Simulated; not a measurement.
The calculation used DFT PBE, scalar-relativistic, plane waves, PAW. All cells share a 420 eV cutoff and Γ-centred k meshes spaced at most about 0.3 Å⁻¹ (2π included). No spin polarisation.

These are static total energies at zero pressure.

Two forms of Zn2CdO3 were relaxed alike.

A.

```
Zn Cd O
1.0
     3.15400    0.00000    0.00000
    -1.57700    2.73145    0.00000
     0.00000    0.00000    7.81706
Zn Cd O
2 1 3
Cartesian
  0.0000 1.8210 2.6855
  1.5770 0.9105 5.1315
  0.0000 0.0000 0.0000
  0.0000 1.8210 6.3225
  1.5770 0.9105 1.4945
  0.0000 0.0000 3.9085
```

B.

```
Zn Cd O
1.0
     3.37440    0.00000    0.00000
    -1.68720    2.92232    0.00000
     0.00000    0.00000   16.70589
Zn Cd O
4 2 6
Direct
  0.33333 0.66667 0.99524
  0.33333 0.66667 0.34019
  0.66667 0.33333 0.49524
  0.66667 0.33333 0.84019
  0.33333 0.66667 0.67038
  0.66667 0.33333 0.17038
  0.33333 0.66667 0.11315
  0.33333 0.66667 0.45920
  0.33333 0.66667 0.80394
  0.66667 0.33333 0.30394
  0.66667 0.33333 0.61315
  0.66667 0.33333 0.95920
```

Problem. Which form is favoured at zero pressure, and by what margin per atom?

Solution. B is lower, by 92 meV/atom. A has Zn and Cd ordered on rock salt sites, space group P-3m1 (No. 164), 11.2 Å³/atom and a gap of 0.13 eV on its mesh; B has Zn and Cd ordered on wurtzite sites, space group P6_3mc (No. 186), 13.7 Å³/atom and a gap of 0.16 eV. Counting O atoms around Cd and Zn (those within 1.25 times the shortest such distance or 1.15 times the sum of covalent radii, 1.27 where that leaves under three), A has Zn 6, Cd 6 and B has Zn 4, Cd 4. The lower one is the more open, so pressure narrows the difference. In A, Zn has 6 O at 2.18–2.19 Å; Cd has 6 O at 2.36 Å; O on a site of symmetry 3m is surrounded by 3 Zn at 2.18 Å and 3 Cd at 2.36 Å; 1 more site not described. In B, Zn on its first site is surrounded by 4 O at 1.97–2.04 Å; around Cd lie 4 O at 2.17–2.23 Å; O on its first site is surrounded by 1 Zn at 1.97 Å and 3 Cd at 2.17 Å; 3 more sites not described. Both come from invented guesses. The lowest form computed isn't among them: it has Zn and Cd ordered on zinc blende sites, space group I-4m2 (No. 119), 13.7 Å³/atom and lies 14 meV/atom below the best shown.

Kohn–Sham gaps at this level usually fall short of measured ones. Cells relaxed within their symmetry can be saddle points. Some structure types and database cells were kept out of the candidates from the start, so a known form may be missing.
